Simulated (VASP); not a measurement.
The system is Te2Os.

```
Os Te
1.0
     0.00000    3.35547    3.35547
     3.35547    0.00000    3.35547
     3.35547    3.35547    0.00000
Os Te
1 2
Direct
  0.00000 0.00000 0.00000
  0.25000 0.25000 0.25000
  0.75000 0.75000 0.75000
```

The cell comes from a database or a generator and needn't be the stable form of this composition.

Base run:

```yaml
Program: VASP 6.6.1
Functional: PBE
Potentials_or_basis: VASP PAW PBE potentials, release 64 (Os, Te)
Cutoff: 520 eV
k_mesh: 7 × 7 × 7
Occupations: fermi-dirac, width 0.05 eV
Spin: no spin polarisation
```

Its results: pressure -7.8 GPa.

**Question.** After a change of settings the same cell gave: pressure -12.2 GPa. Which change was it?
A. functional from PBE to AM05
B. functional from PBE to LDA; potentials or basis from VASP PAW PBE potentials, release 64 (Os, Te) to VASP PAW LDA potentials, release 64 (Os, Te)
C. functional from PBE to TPSS
D. functional from PBE to PW91

**Answer.** A.

AM05 binds more tightly than PBE, so the same cell stands under less pressure.

Caveats: the PAW data sets were made with another functional, which shifts forces and pressure a little (some runs).

Not every run made on this cell is shown here.

Run times: 12 timed runs behind this (inputs of 3 atoms) took 2.3 to 8.5 min of wall time each (median 2.9 min), on one MPI rank of AMD EPYC 7R13 (Zen 3). Among them: AM05 band structure, 2.4 min; LDA band structure, 2.5 min; PBE band structure, 3.1 min; TPSS band structure, 7.6 min. Each time covers all that its run computed. The hosts were shared with other jobs, which can slow a run.
